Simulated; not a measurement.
# Relaxation: FePF$_{2}$

The command:

```bash
dft run input.yaml --threads 2 --pin off --max-ram 4096MiB --backend cpu --events-out ev --progress --plain --runs-dir out
```

Input:

```yaml
crystal:
  lattice:
    - [3.095388, 0.060233, -0.039755]
    - [-1.495531, 2.585719, -0.03007]
    - [-1.611366, 0.724228, 6.39104]
  atoms:
    - { symbol: P, position: [0.970427, 0.998179, 0.997389] }
    - { symbol: F, position: [0.053932, 0.844009, 0.31185] }
    - { symbol: F, position: [0.887666, 0.120037, 0.658112] }
    - { symbol: Fe, position: [0.541747, 0.568727, 0.49584] }
kpoints:
  mp_grid: { grid: [7, 7, 3], shift: [0.5, 0.0, 0.0] }
magnetization:
  spin_polarized: true
scf:
  occupations: { method: fermi_dirac }
  lower_state_search: "off"
hamiltonian:
  pseudopotentials: { kind: paw }
  xc: pbe
  hubbard:
    projectors: all-electron-ortho-atomic
    sites: [{ species: Fe, l: d, u_eff: 2.25 }]
basis:
  ecutwfc: 420
  fft_grid_basis: typed
relax:
  max_steps: 40
  cell: { p_target: 20.0 }
  f_tol: 0.03
output:
  forces: true
  stress: true
  eigenvalues: true
  bader: true
  populations: true
  elf: true
  write_potential: true
  volumetric_format: npy
  dos:
    e_range: [-12, 8]
    de: 0.05
    projected: { site_lists: { F: [F], Fe: [Fe], P: [P] } }
checkpoint:
  read: saved_state
```

Origin of the cell: a cell with some sites substituted, so it need not be a known compound.

The smearing width isn't typed, so it takes its default of 0.1 eV.

The saved state is a converged single point of the same cell, with its larger moments on Fe4 up.

Excerpt of the output:

```
SCF iter   1: F=—  HF=-6848.397178 eV  Δρ=1.96e-2  dr2=1.08e-2  dr2_m=6.35e-2  M=3.574 μB ∫|m|=3.614 μB
SCF iter   2: F=—  HF=-6848.567184 eV  Δρ=1.39e-2  dr2=5.83e-3  dr2_m=3.13e-2  M=3.584 μB ∫|m|=3.608 μB
SCF iter   3: F=—  HF=-6848.892632 eV  Δρ=1.44e-3  dr2=1.25e-3  dr2_m=2.24e-4  M=3.576 μB ∫|m|=3.591 μB
SCF iter   4: F=—  HF=-6848.893049 eV  Δρ=4.36e-4  dr2=7.04e-5  dr2_m=3.62e-5  M=3.580 μB ∫|m|=3.596 μB
SCF iter   5: F=—  HF=-6848.893320 eV  Δρ=7.07e-4  dr2=4.22e-4  dr2_m=5.87e-5  M=3.574 μB ∫|m|=3.591 μB
SCF iter   6: F=—  HF=-6848.893374 eV  Δρ=2.75e-4  dr2=8.84e-5  dr2_m=8.72e-6  M=3.574 μB ∫|m|=3.592 μB
SCF iter   7: F=—  HF=-6848.893379 eV  Δρ=4.51e-5  dr2=5.90e-6  dr2_m=2.51e-7  M=3.575 μB ∫|m|=3.592 μB
SCF iter   8: F=—  HF=-6848.893380 eV  Δρ=6.74e-5  dr2=2.89e-6  dr2_m=4.03e-7  M=3.576 μB ∫|m|=3.593 μB
SCF iter   9: F=—  HF=-6848.893380 eV  Δρ=2.03e-5  dr2=4.45e-7  dr2_m=2.26e-8  M=3.575 μB ∫|m|=3.593 μB
SCF iter  10: F=—  HF=-6848.893380 eV  Δρ=1.61e-5  dr2=2.67e-7  dr2_m=2.04e-8  M=3.575 μB ∫|m|=3.593 μB
SCF iter  11: F=-6848.893380 eV  HF=-6848.893380 eV  Δρ=7.09e-6  dr2=2.44e-8  dr2_m=5.49e-9  M=3.575 μB ∫|m|=3.593 μB
relax step   1: F+E_penalty+E_count = -6848.893380 eV  Δ(F+E_penalty+E_count) = +0.000e0 eV  max|allowed force component| = 2.275e0 eV/Å  Δτ_max = 0.0000 Å  P = +14.949 GPa  Ω = 51.676 Å³  (1 […]
relax step   2: F+E_penalty+E_count = -6849.004068 eV  Δ(F+E_penalty+E_count) = -1.107e-1 eV  max|allowed force component| = 1.641e0 eV/Å  Δτ_max = 0.0714 Å  P = +19.179 GPa  Ω = 48.267 Å³  e […]
relax step   3: F+E_penalty+E_count = -6849.235722 eV  Δ(F+E_penalty+E_count) = -2.317e-1 eV  max|allowed force component| = 7.252e-1 eV/Å  Δτ_max = 0.0937 Å  P = +19.006 GPa  Ω = 45.867 Å³ […]
relax step   4: F+E_penalty+E_count = -6849.283768 eV  Δ(F+E_penalty+E_count) = -4.805e-2 eV  max|allowed force component| = 2.495e-1 eV/Å  Δτ_max = 0.1042 Å  P = +18.952 GPa  Ω = 42.991 Å³ […]
relax step   5: F+E_penalty+E_count = -6849.170405 eV  Δ(F+E_penalty+E_count) = +1.134e-1 eV  max|allowed force component| = 5.957e-2 eV/Å  Δτ_max = 0.0626 Å  P = +20.089 GPa  Ω = 41.584 Å³ […]
relax step   6: F+E_penalty+E_count = -6849.199087 eV  Δ(F+E_penalty+E_count) = -2.868e-2 eV  max|allowed force component| = 5.820e-2 eV/Å  Δτ_max = 0.0399 Å  P = +20.290 GPa  Ω = 41.664 Å³ […]
relax step   7: F+E_penalty+E_count = -6849.206307 eV  Δ(F+E_penalty+E_count) = -7.220e-3 eV  max|allowed force component| = 4.463e-2 eV/Å  Δτ_max = 0.0062 Å  P = +19.800 GPa  Ω = 41.716 Å³ […]
relax step   8: F+E_penalty+E_count = -6849.199836 eV  Δ(F+E_penalty+E_count) = +6.471e-3 eV  max|allowed force component| = 8.364e-2 eV/Å  Δτ_max = 0.0240 Å  P = +19.511 GPa  Ω = 41.551 Å³ […]
relax step   9: F+E_penalty+E_count = -6849.158649 eV  Δ(F+E_penalty+E_count) = +4.119e-2 eV  max|allowed force component| = 8.503e-2 eV/Å  Δτ_max = 0.0410 Å  P = +20.982 GPa  Ω = 41.155 Å³ […]
relax step  10: F+E_penalty+E_count = -6849.199503 eV  Δ(F+E_penalty+E_count) = -4.085e-2 eV  max|allowed force component| = 1.139e-1 eV/Å  Δτ_max = 0.0404 Å  P = +20.929 GPa  Ω = 41.388 Å³ […]
relax step  11: F+E_penalty+E_count = -6849.079475 eV  Δ(F+E_penalty+E_count) = +1.200e-1 eV  max|allowed force component| = 1.409e0 eV/Å  Δτ_max = 0.1489 Å  P = +24.068 GPa  Ω = 41.951 Å³  e […]
relax step  12: F+E_penalty+E_count = -6849.259830 eV  Δ(F+E_penalty+E_count) = -6.033e-2 eV  max|allowed force component| = 9.687e-2 eV/Å  Δτ_max = 0.0233 Å  P = +19.319 GPa  Ω = 41.843 Å³ […]
relax step  13: F+E_penalty+E_count = -6849.251949 eV  Δ(F+E_penalty+E_count) = +7.881e-3 eV  max|allowed force component| = 5.580e-2 eV/Å  Δτ_max = 0.0357 Å  P = +19.997 GPa  Ω = 41.752 Å³ […]
relax step  14: F+E_penalty+E_count = -6849.239442 eV  Δ(F+E_penalty+E_count) = +1.251e-2 eV  max|allowed force component| = 2.603e-2 eV/Å  Δτ_max = 0.0146 Å  P = +20.128 GPa  Ω = 41.645 Å³ […]
relax step  15: F+E_penalty+E_count = -6849.245978 eV  Δ(F+E_penalty+E_count) = -6.536e-3 eV  max|allowed force component| = 7.438e-4 eV/Å  Δτ_max = 0.0056 Å  P = +19.993 GPa  Ω = 41.697 Å³ […]
relax step  16: F+E_penalty+E_count = -6849.259364 eV  Δ(F+E_penalty+E_count) = -1.339e-2 eV  max|allowed force component| = 4.823e-3 eV/Å  Δτ_max = 0.0000 Å  P = +20.419 GPa  Ω = 41.697 Å³  stress off target by 2.03e0 GPa […]
relax step  17: F+E_penalty+E_count = -6849.263014 eV  Δ(F+E_penalty+E_count) = -3.651e-3 eV  max|allowed force component| = 1.938e-3 eV/Å  Δτ_max = 0.0084 Å  P = +20.165 GPa  Ω = 41.713 Å³ […]
relax step  18: F+E_penalty+E_count = -6849.267837 eV  Δ(F+E_penalty+E_count) = -4.823e-3 eV  max|allowed force component| = 8.449e-4 eV/Å  Δτ_max = 0.0017 Å  P = +19.982 GPa  Ω = 41.752 Å³ […]
relax step  19: F+E_penalty+E_count = -6849.267221 eV  Δ(F+E_penalty+E_count) = +6.167e-4 eV  max|allowed force component| = 1.271e-3 eV/Å  Δτ_max = 0.0002 Å  P = +20.007 GPa  Ω = 41.747 Å³ […]
relax step  20: F+E_penalty+E_count = -6849.267298 eV  Δ(F+E_penalty+E_count) = -7.743e-5 eV  max|allowed force component| = 1.271e-3 eV/Å  Δτ_max = 0.0000 Å  P = +20.015 GPa  Ω = 41.747 Å³  stress off target by 7.08e-2 GPa […]
relax step  21: F+E_penalty+E_count = -6849.267668 eV  Δ(F+E_penalty+E_count) = -3.703e-4 eV  max|allowed force component| = 3.622e-4 eV/Å  Δτ_max = 0.0009 Å  P = +20.001 GPa  Ω = 41.750 Å³ […]
relax step  22: F+E_penalty+E_count = -6849.267687 eV  Δ(F+E_penalty+E_count) = -1.836e-5 eV  max|allowed force component| = 3.849e-4 eV/Å  Δτ_max = 0.0000 Å  P = +20.002 GPa  Ω = 41.750 Å³  stress off target by 1.23e-2 GPa […]
SCF 22 converged in 14 iterations: F = -6849.267687 eV  dr2 = 2.03e-11
basis re-selected at this cell: Δ(F+E_penalty+E_count) = -1.836e-5 eV, ΔP = +0.001 GPa vs the last step (what re-selecting the basis moved, of the pressure what is left beyond the Pulay corre […]
SCF converged after 14 iterations
Magnetization: 3.4347 μB (19.2173 up, 15.7827 down)
Absolute magnetization: 3.5070 μB (∫|ρ↑−ρ↓|, with the PAW one-centre terms)
Spin contamination: 0.0644 ħ² per cell (⟨S²⟩ above its minimum at these occupations)
Per-site moments (μB) at R_I (Å): [(0.019782, 0.778945), (0.048972, 0.779046), (0.048942, 0.778945), (3.131835, 0.933170)]
Free energy (F): -6849.267687 eV
Harris-Foulkes:  -6849.267687 eV  (|F-HF|=4.55e-12)
Internal energy: -6849.236806 eV  (E = F + TS)
E sigma→0 (E₀):  -6849.252246 eV
Entropy (-TS):   -0.030881 eV (-7.720 meV/atom)
Fermi energy:    12.430549 eV
--- Per-component energies (eV) ---
  E_band       = -306.588845
  E_kinetic    = 833.040030
  E_local      = -4768.325313  (includes V_loc(G=0)·N_el)
  E_nonlocal   = 411.320407
  E_hartree    = 2042.983002
  E_xc         = -336.869127
  E_vxc        = -414.529273  (∫ρ·V_xc dr)
  E_hubbard    = 0.916935  (on-site DFT+U / exact-exchange correction)
  E_vhub       = -5.599683  (the Hubbard potential's part of the band-sum identity)
  E_paw        = -2342.960715  (= ΣΔE_a)
  E_vpaw       = -448.466443  (= ΣTr[D̂ρ^β])
  E_aug_tail   = 0.005134  (compensation charges beyond the density's cutoff)
  E_ewald      = -2689.347158
  E_smearing   = -0.030881  (= −TS)
  Σ components = -6849.267687   (vs F -6849.267687, Δ=0.00e0)
--- Forces (eV/Å), atoms counted from 1 ---
  atom   1  P     -0.000007    -0.000005     0.000051
  atom   2  F     -0.000043    -0.000010    -0.000385
  atom   3  F      0.000041    -0.000007     0.000125
  atom   4  Fe     0.000010     0.000023     0.000208
  max |Σ_I F_I| component: 9.51e-7 eV/Å
--- Stress (GPa, compression-positive) ---
       20.002984      -0.001055       0.008407
       -0.001060      20.002628       0.007698
        0.008408       0.007703      20.000054
  P = ⅓ Tr σ = 20.0019 GPa (200.019 kbar)
Occupation matrices written to <dir>
--- Relaxed structure (19 steps of the walk, 18 accepted, 3 SCFs on fresh bases) ---
  F+E_penalty+E_count = -6849.267687 eV   max|allowed force component| = 3.849e-4 eV/Å   (the final SCF, on the basis selected at the relaxed cell)
  cell:  # Å, volume = 41.7497 Å³
    - [2.630378, 0.062118, 0.009133]
    - [-1.261627, 2.184903, -0.003915]
    - [-1.258392, 0.743972, 7.162514]
  atoms:
    - { symbol: P, position: [0.988443, 1.007744, 0.990790] }
    - { symbol: F, position: [0.066522, 0.914868, 0.254314] }
    - { symbol: F, position: [0.910371, 0.100605, 0.727300] }
    - { symbol: Fe, position: [0.488437, 0.507735, 0.490787] }
--- Löwdin populations: 4 sites ---
  site symbol       q [e]    m [muB]
     0      P      4.4262     0.0503
     1      F      7.5033     0.0630
     2      F      7.5032     0.0630
     3     Fe     15.2828     3.2848
  spilling = 0.008129 (of n_electrons = 35.000000)
--- Bader charges: 4 sites ---
  site symbol  charge [e]  shift [e]    m [muB]
     0      P      0.7241     0.0030     0.0502
     1      F     -0.7466     0.0004     0.0770
     2      F     -0.7467     0.0004     0.0770
     3     Fe      0.7692     0.0021     3.2304
  estimated error of the sums over rays = 1.8e-4 e
```

The starting structure.

Space group P1 (No. 1); the run's cell has a = 3.096 Å, b = 2.987 Å, c = 6.631 Å, α = 78.08°, β = 104.67°, γ = 118.92°. Shortest distances: F–Fe 1.86 Å, F–P 2.02 Å, F–F 2.77 Å, P–P 2.99 Å, Fe–Fe 2.99 Å, Fe–P 3.51 Å.

After:

Space group C2/m (No. 12); the run's cell has a = 2.631 Å, b = 2.523 Å, c = 7.310 Å, α = 80.06°, β = 99.57°, γ = 118.65°. Shortest distances: F–P 1.89 Å, F–Fe 2.26 Å, P–P 2.52 Å, F–F 2.52 Å, Fe–Fe 2.52 Å.

```yaml
Enthalpy_lowered_by: 403.4 meV/atom
Volume_change: -19.21 %
Final_pressure: 20.00 GPa
Relaxation_steps_listed: 22
Gap_on_the_mesh: none (metal)
Site_moments_at_the_end_small_spheres_which_read_low: Fe4 +3.1 μB
Total_moment: 3.43 μB
```

Caveats: the k mesh is coarse if the cell is a metal; the magnetic state was chosen at the start cell and may not be the lowest after relaxing; the program can leave such a cell on a higher state.

Time: 6 min on 2 threads of Intel(R) Xeon(R) Platinum 8488C (Sapphire Rapids) (shared host), peak memory 0.85 GiB, from a saved density.
